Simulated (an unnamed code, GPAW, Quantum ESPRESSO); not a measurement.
# Graphene with a substitutional Mn in every 14 sites: bands and core levels, part 2 of 9

Wanted: the XPS lines and the band structure of graphene with a substitutional Mn in every 14 sites.

unnamed code, Quantum ESPRESSO 7.5 and GPAW 26.7.0; DFT, PBE, plane-wave PAW, default files, scalar-relativistic (the session's first sound run).

So far, work function, upper face (eV): step 2 (the plain sheet) 4.25.

### Step 3. Relaxing the atoms

System of this step: MnC13. The cell holds 14 atoms: 1 Mn and 13 C. Cell: a = 6.527 Å, b = 6.527 Å, c = 14.642 Å, α = 90.0°, β = 90.0°, γ = 120.0°. It derives from C. How the cell was made: modified sheet; atom substituted; group: Mn. Vacuum lies along c.

Levels and vacuum steps follow bond lengths, so the atoms are relaxed first. A dipole correction cancels the field between unlike faces.

The input, input.yaml:

```yaml
crystal:
  lattice:
    - [6.1675, 2.1364846711, 0.0]
    - [-4.934, 4.2729693423, 0.0]
    - [0.0, 0.0, 14.641820361]
  atoms:
    - { symbol: Mn, position: [0.23514438, 0.044645183, 0.521917369], spin: 4.0 }
    - { symbol: C, position: [0.618952326, 0.525576731, 0.481026575] }
    - { symbol: C, position: [0.522776406, 0.905108204, 0.480777038], spin: 0.3 }
    - { symbol: C, position: [0.095265632, 0.619421628, 0.4807263], spin: 0.3 }
    - { symbol: C, position: [0.760221403, 0.94995628, 0.48063099] }
    - { symbol: C, position: [0.191077601, 0.238843261, 0.480380114], spin: 0.3 }
    - { symbol: C, position: [0.903273349, 0.376977875, 0.480192147] }
    - { symbol: C, position: [0.478983384, 0.098546386, 0.48015671], spin: 0.3 }
    - { symbol: C, position: [0.954098511, 0.192722008, 0.480063081], spin: 0.3 }
    - { symbol: C, position: [0.81024681, 0.765267482, 0.479833668], spin: 0.3 }
    - { symbol: C, position: [0.663050132, 0.333464477, 0.479658501], spin: 0.3 }
    - { symbol: C, position: [0.330874128, 0.666300175, 0.479645053] }
    - { symbol: C, position: [0.041729443, 0.807941768, 0.478774169], spin: 0.3 }
    - { symbol: C, position: [0.380849715, 0.4755856, 0.478082631], spin: 0.3 }
magnetization:
  spin_polarized: true
kpoints:
  mp_grid: { grid: [6, 6, 1] }
scf:
  occupations: { method: fermi_dirac, width: 0.03 }
  n_extra_bands: 12
hamiltonian:
  xc: pbe
  pseudopotentials: { kind: paw }
output:
  forces: true
  write_potential: true
  volumetric_format: []
efield:
  axis: 3
  dipole_correction: true
relax:
  f_tol: 0.03
  max_steps: 45
```

Started as:

```
$ dft run input.yaml --threads 8 --pin off --max-ram 22528MiB --backend cpu --events-out ev --progress --plain --runs-dir out
```

Numbers of over 12 decimals in the logs are rounded to 6 here.

What it wrote:

```text
Warning: the band count 46 (scf.n_extra_bands) hosts the net moment |M| = 6.7000 μB (N_el = 67) but caps the reachable moment at 2·n_bands − N_el = 25.0000 μB, below the 51 bands that the automatic rule leaves for it — a moment growing past the seed, or the majority channel's smearing tail, pins there with fewer empty majority states than that count leaves; raise or omit scf.n_extra_bands unless the cap is intended
[...]
Crystal: 14 atoms, lattice volume = 540.209 Å³
Basis set: ecut = 420 eV, 10501 PW (Γ), exchange–correlation on 90×90×200 points (8 copies of the dense FFT grid, shifted against one another)
Bands: 46, of which v1, the nominal top of the filled ones, is band 34 counted from 1 (33 counted from 0)
Symmetry: 1 space group operations
k-points: 20 of 36 (time reversal used)
[...]
Starting moments: Σ|m| = 6.7 μB on 10 of 14 sites
[...]
SCF iter   1: F=—  HF=-7069.172714 eV  |F-HF|=—  |Δ(HF+E_count)|=         —  Δρ=4.29e-2 (↑3.78e-2 ↓4.29e-2)  dr2=2.70e1  dr2_m=1.81e0  M=3.000 μB ∫|m|=3.745 μB  β_m=0.54  ethr=3.10e-3  p=0.000 e·Å  D=1.90e-8 V/Å  ΔV_dip=-0.00 eV  dr2_dipole=5.31e-2  V_vac-E_F(+/−)=4.68/4.68 eV  ⟨swp⟩=16.6  Hψ=12142  notcnv=0
[...]
efield: sawtooth ramp at fractional position 0.9500 (placed from the atoms, in the widest stretch of the axis that holds none; the zero of the levels goes with the place), width 0.1000; the density the first Hamiltonian is built on has a dipole p = 0.000 e·Å; the dipole correction subtracts the counter field D = 1.90e-8 V/Å, which shifts the + side's vacuum level by -0.00 eV against the − side's; the planar-averaged density in the ramp window peaks in size at 1.9e-7 e/Å³
[...]
spin=Collinear: Resta preconditioning applied to the charge; magnetization (m = ρ↑ − ρ↓) channel mixes plain (no charge-response kernel on spin).
SCF iter   2: F=—  HF=-7103.627320 eV  |F-HF|=—  |Δ(HF+E_count)|=    3.45e1  Δρ=2.63e-2 (↑1.87e-2 ↓2.63e-2)  dr2=8.95e0  dr2_m=4.49e-1  M=3.000 μB ∫|m|=3.726 μB  β_m=1.00  ethr=3.10e-3  p=0.098 e·Å  D=3.28e-2 V/Å  ΔV_dip=-0.48 eV  dr2_dipole=1.63e-4  V_vac-E_F(+/−)=4.01/4.49 eV  ⟨swp⟩=3.2  Hψ=3929  notcnv=0  defer=211  κ⁻¹=1.0e0(r=1)
[...]
SCF iter   4: F=—  HF=-7148.682747 eV  |F-HF|=—  |Δ(HF+E_count)|=    1.25e1  Δρ=6.04e-3 (↑5.73e-3 ↓6.04e-3)  dr2=5.70e-1  dr2_m=1.69e-2  M=2.889 μB ∫|m|=3.540 μB  β_m=0.30  ethr=3.10e-3  p=0.098 e·Å  D=3.27e-2 V/Å  ΔV_dip=-0.48 eV  dr2_dipole=1.44e-4  V_vac-E_F(+/−)=3.59/4.07 eV  ⟨swp⟩=4.2  Hψ=3706  notcnv=0  defer=212
density mixer auto → msr1: gapped (density of states about μ 0.24 of a free-electron gas's, 56 screened modes)
SCF iter   5: F=—  HF=-7152.051947 eV  |F-HF|=—  |Δ(HF+E_count)|=    3.37e0  Δρ=3.44e-3 (↑3.00e-3 ↓3.44e-3)  dr2=6.47e-2  dr2_m=2.01e-2  M=2.794 μB ∫|m|=3.355 μB  β_m=0.59  ethr=8.51e-4  p=0.089 e·Å  D=2.98e-2 V/Å  ΔV_dip=-0.44 eV  dr2_dipole=3.34e-4  V_vac-E_F(+/−)=3.76/4.19 eV  ⟨swp⟩=4.3  Hψ=3720  notcnv=0  defer=208
[...]
SCF iter  16: F=-7152.494738 eV  HF=-7152.494740 eV  |F-HF|=1.92e-6  |Δ(HF+E_count)|=   1.75e-6  Δρ=1.01e-5 (↑9.82e-6 ↓1.01e-5)  dr2=2.21e-6  dr2_m=1.32e-7  M=1.000 μB ∫|m|=1.603 μB  ethr=6.69e-9  p=0.186 e·Å  D=6.24e-2 V/Å  ΔV_dip=-0.91 eV  dr2_dipole=3.78e-8  V_vac-E_F(+/−)=3.47/4.38 eV  ⟨swp⟩=9.9  Hψ=15262  notcnv=0
SCF 1 converged in 16 iterations: F = -7152.494738 eV  dr2 = 2.21e-6
[...]
relax step   1: F+E_penalty+E_count = -7152.49473812 eV  Δ(F+E_penalty+E_count) = +0.000e0 eV  max|allowed force component| = 1.042e1 eV/Å  Δτ_max = 0.0000 Å  (16 SCF iters, dr2 threshold 2.25e-5 eV, accepted)
[...]
Starting moments: Σ|m| = 6.7 μB on 10 of 14 sites; this step starts from the density that it was given
[...]
iter 1 solved again at ethr=8.88e-4 eV; its pass at ethr=3.10e-3 eV (dr2=5.95e-1 eV) is discarded
SCF iter   1: F=—  HF=-7153.618040 eV  |F-HF|=—  |Δ(HF+E_count)|=         —  Δρ=1.44e-2 (↑1.35e-2 ↓1.44e-2)  dr2=5.98e-1  dr2_m=7.97e-1  M=1.000 μB ∫|m|=1.616 μB  β_m=1.00  ethr=8.88e-4  p=0.186 e·Å  D=6.24e-2 V/Å  ΔV_dip=-0.91 eV  dr2_dipole=3.35e-3  V_vac-E_F(+/−)=3.65/4.56 eV  ⟨swp⟩=1.0  Hψ=10245  notcnv=0  defer=167
efield: sawtooth ramp at fractional position 0.9500 (handed on by an earlier solve), width 0.1000; the density the first Hamiltonian is built on has a dipole p = 0.186 e·Å; the dipole correction subtracts the counter field D = 6.24e-2 V/Å, which shifts the + side's vacuum level by -0.91 eV against the − side's; the planar-averaged density in the ramp window peaks in size at 1.1e-6 e/Å³
[...]
spin=Collinear: LDOS preconditioning applied to the charge; magnetization (m = ρ↑ − ρ↓) channel mixes plain (no charge-response kernel on spin).
SCF iter   2: F=—  HF=-7154.130661 eV  |F-HF|=—  |Δ(HF+E_count)|=         —  Δρ=4.02e-3 (↑4.02e-3 ↓3.37e-3)  dr2=2.49e-1  dr2_m=3.45e-3  M=1.000 μB ∫|m|=1.629 μB  β_m=0.30  ethr=8.88e-4  p=0.184 e·Å  D=6.16e-2 V/Å  ΔV_dip=-0.90 eV  dr2_dipole=5.13e-4  V_vac-E_F(+/−)=3.58/4.48 eV  ⟨swp⟩=2.9  Hψ=3570  notcnv=0  defer=213
[...]
density mixer auto → msr1: a metal under ldos (density of states about μ 0.62 of a free-electron gas's, 56 screened modes)
SCF iter   3: F=—  HF=-7154.161917 eV  |F-HF|=—  |Δ(HF+E_count)|=   3.13e-2  Δρ=2.98e-3 (↑2.98e-3 ↓2.17e-3)  dr2=1.40e-1  dr2_m=2.81e-3  M=1.000 μB ∫|m|=1.636 μB  β_m=0.45  ethr=3.71e-4  p=0.188 e·Å  D=6.28e-2 V/Å  ΔV_dip=-0.92 eV  dr2_dipole=1.18e-4  V_vac-E_F(+/−)=3.51/4.43 eV  ⟨swp⟩=2.0  Hψ=2116  notcnv=0  defer=213
[...]
SCF iter   9: F=-7154.180340 eV  HF=-7154.180342 eV  |F-HF|=2.14e-6  |Δ(HF+E_count)|=   1.37e-5  Δρ=4.36e-5 (↑1.54e-5 ↓4.36e-5)  dr2=7.48e-6  dr2_m=2.40e-6  M=1.000 μB ∫|m|=1.685 μB  ethr=1.98e-8  p=0.214 e·Å  D=7.17e-2 V/Å  ΔV_dip=-1.05 eV  dr2_dipole=1.15e-7  V_vac-E_F(+/−)=3.24/4.29 eV  ⟨swp⟩=8.7  Hψ=14269  notcnv=0
SCF 2 converged in 9 iterations: F = -7154.180340 eV  dr2 = 7.48e-6
[...]
relax step   2: F+E_penalty+E_count = -7154.18033986 eV  Δ(F+E_penalty+E_count) = -1.686e0 eV  max|allowed force component| = 6.501e0 eV/Å  Δτ_max = 0.1192 Å  (9 SCF iters, dr2 threshold 1.00e-4 eV, accepted)
[...]
SCF iter  15: F=-7155.261002 eV  HF=-7155.261020 eV  |F-HF|=1.81e-5  |Δ(HF+E_count)|=   4.71e-6  Δρ=9.01e-5 (↑3.93e-5 ↓9.01e-5)  dr2=2.95e-5  dr2_m=1.79e-5  M=2.863 μB ∫|m|=3.312 μB  ethr=2.97e-8  p=0.170 e·Å  D=5.70e-2 V/Å  ΔV_dip=-0.84 eV  dr2_dipole=4.27e-8  V_vac-E_F(+/−)=3.36/4.20 eV  ⟨swp⟩=9.2  Hψ=14488  notcnv=0
SCF 3 converged in 15 iterations: F = -7155.261002 eV  dr2 = 2.95e-5
relax step   3: F+E_penalty+E_count = -7155.26100165 eV  Δ(F+E_penalty+E_count) = -1.081e0 eV  max|allowed force component| = 3.038e0 eV/Å  Δτ_max = 0.1971 Å  (15 SCF iters, dr2 threshold 1.00e-4 eV, accepted)
[...]
relax step   4: F+E_penalty+E_count = -7155.51810861 eV  Δ(F+E_penalty+E_count) = -2.571e-1 eV  max|allowed force component| = 5.401e-1 eV/Å  Δτ_max = 0.1833 Å  (10 SCF iters, dr2 threshold 1.00e-4 eV, accepted)
[...]
relax step   5: F+E_penalty+E_count = -7155.53716518 eV  Δ(F+E_penalty+E_count) = -1.906e-2 eV  max|allowed force component| = 6.011e-2 eV/Å  Δτ_max = 0.0253 Å  (9 SCF iters, dr2 threshold 1.82e-5 eV, accepted)
SCF iter   1: F=—  HF=-7155.537564 eV  |F-HF|=—  |Δ(HF+E_count)|=         —  Δρ=3.89e-4 (↑3.65e-4 ↓3.89e-4)  dr2=7.91e-4  dr2_m=4.37e-4  M=2.889 μB ∫|m|=3.455 μB  β_m=1.00  ethr=1.46e-5  p=0.218 e·Å  D=7.29e-2 V/Å  ΔV_dip=-1.07 eV  dr2_dipole=2.27e-7  V_vac-E_F(+/−)=3.11/4.18 eV  ⟨swp⟩=2.0  Hψ=3901  notcnv=0  defer=228
[...]
SCF iter  10: F=-7155.537416 eV  HF=-7155.537416 eV  |F-HF|=1.02e-9  |Δ(HF+E_count)|=   1.12e-8  Δρ=5.52e-7 (↑3.69e-7 ↓5.52e-7)  dr2=3.49e-9  dr2_m=2.35e-10  M=2.889 μB ∫|m|=3.454 μB  ethr=1.07e-11  p=0.217 e·Å  D=7.27e-2 V/Å  ΔV_dip=-1.06 eV  dr2_dipole=6.73e-12  V_vac-E_F(+/−)=3.12/4.18 eV  ⟨swp⟩=5.9  Hψ=10898  notcnv=0
SCF 6 converged in 10 iterations: F = -7155.537416 eV  dr2 = 3.49e-9
relax step   6: F+E_penalty+E_count = -7155.53741568 eV  Δ(F+E_penalty+E_count) = -2.505e-4 eV  max|allowed force component| = 7.576e-3 eV/Å  Δτ_max = 0.0053 Å  (10 SCF iters, accepted)
NSCF: frozen V_eff on 20 k-points
the band table was solved once a step of the walk had ended and its energy, with any forces and stress, was formed, with the checks that follow a solve (11633 applications of the Hamiltonian). They found nothing against the state; the energy, forces and stress were not computed again (output.eigenvalues in the input reference)
[...]
SCF converged after 10 iterations
Stability not checked: this state was not tested for a lower state beside it, because the mixer in use, unlike msr1, does not test its closes by its own steps (another_mixer; see scf.mixing.algorithm and scf.lower_state_search)
Magnetization: 2.8889 μB (34.9445 up, 32.0555 down)
Absolute magnetization: 3.4539 μB (∫|ρ↑−ρ↓|, with the PAW one-centre terms)
[...]
Per-site moments (μB) at R_I (Å): [(2.061331, 0.748922), (-0.00120738, 0.582276), (0.020531, 0.580215), (0.024043, 0.579284), (-0.00122331, 0.582217), (-0.044123, 0.579360), (-0.014925, 0.585026), (-0.044088, 0.579326), (0.024096, 0.579360), (0.020493, 0.580158), (0.024031, 0.579326), (-0.00120517, 0.582259), (-0.044032, 0.579284), (0.020501, 0.580210)]
Free energy (F): -7155.537416 eV
[...]
Internal energy: -7155.532982 eV  (E = F + TS)
E sigma→0 (E₀):  -7155.535199 eV
Entropy (-TS):   -0.004434 eV (-0.317 meV/atom)
Fermi energy:    -0.787484 eV
Dipole field:    D = 0.072693 V/Å  (p = 0.217018 e·Å, saw-weighted, corrected)
Work function:   Φ+ = 3.1171 eV   Φ− = 4.1816 eV
Levels:          The Fermi level and band energies are counted from a zero that moves with the ramp; work functions are not
[...]
--- Forces (eV/Å), atoms counted from 1 ---
  atom   1  Mn    -0.00329489     0.00277299    -0.00505778
  atom   2  C     -0.00016515     0.00107620    -0.00499176
  atom   3  C     -0.00207746    -0.00581752     0.00686460
  atom   4  C      0.00430783    -0.00479556    -0.00757352
  atom   5  C      0.00320325    -0.00361593    -0.00461621
  atom   6  C      0.00558512     0.00041300     0.00362243
  atom   7  C     -0.00084638     0.00401348     0.00510863
  atom   8  C      0.00251749    -0.00369300     0.00138546
  atom   9  C      0.00160243     0.00119185    -0.00402340
  atom  10  C     -0.00156798    -0.00318089     0.00489539
  atom  11  C      0.00014798     0.00367893    -0.00345398
  atom  12  C     -0.00058914     0.00583325    -0.00230950
  atom  13  C     -0.00342121     0.00236162     0.00657947
  atom  14  C     -0.00541075    -0.00022220     0.00359919
  max |Σ_I F_I| component: 2.90e-5 eV/Å
--- Band table (eV; the first three rows and the last of 40) ---
  k-point 0 ↑: bands = [... 30 lower, -3.8783, -3.8771, -3.0698, -3.0686, -1.4413, 0.6556, 0.6999, 0.7005, ... 8 higher]
  k-point 1 ↑: bands = [... 30 lower, -3.8447, -3.6498, -3.0102, -2.9471, -1.3846, 0.6040, 0.6498, 0.6945, ... 8 higher]
  k-point 2 ↑: bands = [... 30 lower, -3.5981, -3.3809, -2.7379, -2.5267, -1.2283, 0.2244, 0.4910, 0.6553, ... 8 higher]
  k-point 19 ↓: bands = [... 30 lower, -2.6348, -2.0340, -0.7694, -0.4002, 0.0806, 0.7177, 0.7929, 1.1604, ... 8 higher]
--- Relaxed structure (6 steps of the walk, 6 accepted, 0 SCFs on fresh bases) ---
  F+E_penalty+E_count = -7155.53741568 eV   max|allowed force component| = 7.576e-3 eV/Å
  atoms:
    - { symbol: Mn, position: [0.237035, 0.047402, 0.555814] }
    - { symbol: C, position: [0.616695, 0.523459, 0.474033] }
    - { symbol: C, position: [0.525705, 0.905034, 0.475698] }
    - { symbol: C, position: [0.094406, 0.617263, 0.475377] }
    - { symbol: C, position: [0.761350, 0.951439, 0.474014] }
    - { symbol: C, position: [0.186307, 0.248823, 0.486695] }
    - { symbol: C, position: [0.903790, 0.380976, 0.470873] }
    - { symbol: C, position: [0.489109, 0.098484, 0.486603] }
    - { symbol: C, position: [0.949478, 0.190413, 0.475446] }
    - { symbol: C, position: [0.805956, 0.759131, 0.475662] }
    - { symbol: C, position: [0.667530, 0.335314, 0.475406] }
    - { symbol: C, position: [0.333391, 0.668087, 0.474013] }
    - { symbol: C, position: [0.035997, 0.795698, 0.486461] }
    - { symbol: C, position: [0.379797, 0.478834, 0.475770] }
```

Wall time 91 s (8 threads of AMD EPYC 7B13 (Zen 3), shared host); peak memory 1.8 GiB; 11 min of CPU time.

Step by step:

| step | energy less that of the first step (eV) | largest force component (eV/Å) |
| --- | --- | --- |
| 1 | 0.0000 | 10.4188 |
| 2 | -1.6856 | 6.5014 |
| 3 | -2.7663 | 3.0380 |
| 4 | -3.0234 | 0.5401 |
| 5 | -3.0424 | 0.0601 |
| 6 | -3.0427 | 0.0076 |

The atoms that moved most (Å):

| atom | dx | dy | dz | length |
| --- | --- | --- | --- | --- |
| Mn1 | -0.002 | 0.016 | 0.496 | 0.497 |
| C7 | -0.017 | 0.018 | -0.136 | 0.139 |
| C13 | 0.025 | -0.065 | 0.113 | 0.132 |
| C6 | -0.079 | 0.032 | 0.092 | 0.126 |
| C8 | 0.063 | 0.021 | 0.094 | 0.115 |
| C2 | -0.003 | -0.014 | -0.102 | 0.103 |
| C5 | 0.000 | 0.009 | -0.097 | 0.097 |
| C12 | 0.007 | 0.013 | -0.082 | 0.084 |

This step gave:

```yaml
free_energy: -7155.5374 eV
energy_at_zero_smearing: -7155.5352 eV
smearing_term_ts: 0.004434 eV
fermi_energy: -0.7875 eV
magnetization: 2.889 μB
absolute_magnetization: 3.454 μB
symmetry_operations: 1
work_function_upper_face: 3.117 eV
work_function_lower_face: 4.182 eV
```

The relaxation ends 217 meV an atom lower, with a largest force component of 0.0076 eV/Å.

[end of part 2 of 9]

[Logs are printed without paths, hosts, clocks, repeated set-up lines and the standing remarks that a program may print on its own settings, such as how far it seeks lower states.]

[Hosts, paths, dates, database ids (printed as entryN), source tags and the programs' standing remarks are cut or masked in the printed files.]

[Maps of the electrostatic potential energy from the unnamed code leave out the sawtooth potential of an applied field or a dipole correction, so their vacuum need not be flat; work functions include it.]
